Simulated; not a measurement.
# Two states of VN

```
V N
1.0
     2.07313    2.07313    0.00000
    -2.07313    2.07313    0.00000
     0.00000    0.00000    4.14625
V N
2 2
Cartesian
  0.0000 0.0000 0.0000
  0.0000 2.0731 2.0731
  0.0000 0.0000 2.0731
  0.0000 2.0731 0.0000
```

Single point with PBE, with U_eff = 4.09 eV on V d (all-electron-ortho-atomic projectors). Cutoff 420 eV, PAW datasets, 7×7×5 Γ-centred k mesh, fermi-dirac filling (width 0.1 eV).

State A: V1 up, V2 down (collinear spin). State B: no moments (no spin polarisation).

Compare the two self-consistent states.

State A is lower by 547.7 meV an atom at zero smearing; in free energy at this smearing B lies +537.1 meV an atom from A.

```json
{"state": "A", "free energy (meV/atom)": "0.0", "largest moment in a small sphere (μB)": "1.44", "net moment (μB/cell)": "0.00", "gap on mesh (eV)": "metal", "pressure (GPa)": "27.2", "largest force (eV/Å)": "0.00"}
{"state": "B", "free energy (meV/atom)": "537.1", "largest moment in a small sphere (μB)": "0.00", "net moment (μB/cell)": "0.00", "gap on mesh (eV)": "metal", "pressure (GPa)": "-0.7", "largest force (eV/Å)": "0.00"}
```

Origin: a known structure type with other elements, at an estimated volume, so it need not be a known compound. Caveats: another magnetic order, which this cell may not hold, can open a gap; the k mesh is coarse if the cell is a metal; atoms or cell far from equilibrium.

Timing: of two timed runs behind this (inputs of 4 atoms), the shorter took 27 s of wall time and the longer 39 s, on one thread (processor not recorded). The program was a development build.
